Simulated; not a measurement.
Input deck for the program, then the block of the output on the nuclei.

The cell is an entry of the Crystallography Open Database (COD), relaxed with PBE at fixed cell and then changed (volume scaled by 1.06, ions relaxed).

```yaml
crystal:
  lattice:
    - [2.6271802808, 1.5168032424, 4.6836254868]
    - [-2.6271802808, 1.5168032424, 4.6836254868]
    - [0.0, -3.0336064847, 4.6836254869]
  atoms:
    - { symbol: Li, position: [0.2871409767, 0.2871409767, 0.2871409767] }
    - { symbol: Li, position: [0.7871409767, 0.7871409767, 0.7871409767] }
    - { symbol: Ta, position: [0.0051366309, 0.0051366309, 0.0051366309] }
    - { symbol: Ta, position: [0.5051366309, 0.5051366309, 0.5051366309] }
    - { symbol: O, position: [0.119696759, 0.3728131875, 0.7308124459] }
    - { symbol: O, position: [0.7308124459, 0.119696759, 0.3728131875] }
    - { symbol: O, position: [0.3728131875, 0.7308124459, 0.119696759] }
    - { symbol: O, position: [0.2308124459, 0.8728131875, 0.619696759] }
    - { symbol: O, position: [0.8728131875, 0.619696759, 0.2308124459] }
    - { symbol: O, position: [0.619696759, 0.2308124459, 0.8728131875] }
kpoints:
  mp_grid: { grid: [7, 7, 7] }
scf:
  occupations: { method: fermi_dirac, width: 0.02 }
hamiltonian:
  xc: pbe
  pseudopotentials: { kind: paw }
output:
  forces: true
  stress: true
  populations: true
  efg:
    quadrupole_moments_barn: { Li: -0.0401, Ta: 3.17, O: -0.02558 }
    contact_densities: true
  write_density: true
  write_potential: true
  elf: true
  volumetric_format: npy
relax:
  f_tol: 0.02
  max_steps: 60
```

```sh
dft run input.yaml --threads 4 --pin off --max-ram 8192MiB --backend cpu --events-out ev --progress --plain --runs-dir out
```

The run relaxes the ions first, and the block belongs to the relaxed positions.

Of the output, the block on the nuclei alone is shown; the set-up, the SCF iterations, energies, forces and stress are cut.

```
--- PAW observables at the nuclei: V_zz in 10²¹ V/m², potentials from the cell's mean, atoms counted from 1 ---
  atom   1  Li V_zz =    +0.070999   η = 0.0000   by run symmetry: allowed   C_q = -0.0688 MHz
            electrostatic potential = -172.767010 V   contact ρ = 94.348896 e/Å³
  atom   2  Li V_zz =    +0.070999   η = 0.0000   by run symmetry: allowed   C_q = -0.0688 MHz
            electrostatic potential = -172.767010 V   contact ρ = 94.348896 e/Å³
  atom   3  Ta V_zz =    +3.537014   η = 0.0000   by run symmetry: allowed   C_q = +271.1130 MHz
            electrostatic potential = -14485.843510 V   contact ρ = 8154537.342522 e/Å³
  atom   4  Ta V_zz =    +3.537014   η = 0.0000   by run symmetry: allowed   C_q = +271.1130 MHz
            electrostatic potential = -14485.843510 V   contact ρ = 8154537.342522 e/Å³
  atom   5  O  V_zz =    +2.250439   η = 0.6878   by run symmetry: allowed   C_q = -1.3919 MHz
            electrostatic potential = -625.081791 V   contact ρ = 2156.811778 e/Å³
  atom   6  O  V_zz =    +2.250439   η = 0.6878   by run symmetry: allowed   C_q = -1.3919 MHz
            electrostatic potential = -625.081791 V   contact ρ = 2156.811778 e/Å³
  atom   7  O  V_zz =    +2.250439   η = 0.6878   by run symmetry: allowed   C_q = -1.3919 MHz
            electrostatic potential = -625.081791 V   contact ρ = 2156.811778 e/Å³
  atom   8  O  V_zz =    +2.250439   η = 0.6878   by run symmetry: allowed   C_q = -1.3919 MHz
            electrostatic potential = -625.081791 V   contact ρ = 2156.811778 e/Å³
  atom   9  O  V_zz =    +2.250439   η = 0.6878   by run symmetry: allowed   C_q = -1.3919 MHz
            electrostatic potential = -625.081791 V   contact ρ = 2156.811778 e/Å³
  atom  10  O  V_zz =    +2.250439   η = 0.6878   by run symmetry: allowed   C_q = -1.3919 MHz
            electrostatic potential = -625.081791 V   contact ρ = 2156.811778 e/Å³
```

The relaxation (7 steps) took 20 s of wall time (72 s of CPU time) and 0.6 GiB at its peak, on 4 threads of Intel Xeon 6975P-C (Granite Rapids) (x86_64; 16 cores open to the job, memory cap 8.0 GiB, no GPU), a shared host with a load of 0.4 a core.

Without spin–orbit coupling the gradients at and beside Ta can be off by some per cent, at some sites by more. With these PAW files V_zz is typically within 2 to 3 % of all-electron values, but misses above 10 % occur on Li, Ta.
